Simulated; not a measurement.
Level of theory: DFT PBE, scalar-relativistic, plane waves, PAW, and for the lanthanide a 4f-in-core norm-conserving potential. Settings: cutoff 770 eV, Γ-centred meshes spaced at most about 0.3 Å⁻¹, and about 0.25 Å⁻¹ or finer for metals (2π included), Gaussian smearing. No spin polarisation in the final relaxations.

Temperature and zero-point effects are left out. All come from trial cells, and lower structures may exist.

**Question.** Order these relaxed structures of ErC₂ by energy, lowest first, with the energy over the lowest of them.
1.

```xyz
3
Lattice="3.1479 0.0000 0.0000 0.0000 3.1479 0.0000 0.0000 0.0000 4.1431" Properties=species:S:1:pos:R:3 pbc="T T T"
Er    0.0000    0.0000    0.0000
C     1.5740    1.5740    1.4281
C     1.5740    1.5740    2.7150
```

2.

```xyz
3
Lattice="-2.5125 2.5125 1.4023 2.5125 -2.5125 1.4023 2.5125 2.5125 -1.4023" Properties=species:S:1:pos:R:3 pbc="T T T"
Er    0.0000    0.0000    0.0000
C     0.0000    2.5125    0.7011
C     2.5125    0.0000    0.7011
```

3.

```xyz
3
Lattice="3.4635 -1.3766 0.0000 3.4635 1.3766 0.0000 -0.1128 0.0000 3.4081" Properties=species:S:1:pos:R:3 pbc="T T T"
Er    0.0000    0.0000    0.0000
C     4.8679    0.0000    1.5291
C     1.9462    0.0000    1.8789
```

**Answer.** 3 (0 meV/atom), 1 (156 meV/atom), 2 (596 meV/atom). Forms: 3 C2/m; 1 P4/mmm; 2 I4/mmm. Counting C atoms around Er (those within 1.25 times the shortest such distance or 1.15 times the sum of covalent radii, 1.27 where that leaves under three): cell 3 has Er 12; cell 1 has Er 8; cell 2 has Er 8. Cell 3 holds C–C chains (shortest 1.52 Å); cell 1 holds C–C pairs (shortest 1.29 Å); cell 2 holds C–C chains (shortest 1.40 Å). Even the lowest lies +0.14 eV/atom against the elements.

In C2/m, P4/mmm, I4/mmm an odd number of valence electrons (the lanthanide is held trivalent, its 4f shell in the core) allows no gap without spin; another valence of the lanthanide, a larger cell or a magnetic state could open one. Cells relaxed within their symmetry can be saddle points. Some types were kept out of the candidates beforehand, so the set may lack a known form.

The lanthanide is trivalent by construction, without f bands, f moments or other valences. The reference runs of the other elements, and any phases without the lanthanide, used 420 eV, which shifts energies against them by under 10 meV/atom. The lanthanide's reference is the lowest of its hcp, dhcp and fcc cells.

Cost: 3 of the runs behind this (PBE cell relaxation; inputs of 3 atoms) needed 1.7 to 6.9 min of wall time each, on one thread of Arm Neoverse V2. Launch command: `dft run input.yaml --threads 1 --pin off --max-ram 2560MiB --backend cpu --events-out ev --progress --plain --runs-dir out`. The hosts were shared with other jobs. The program was a development build.
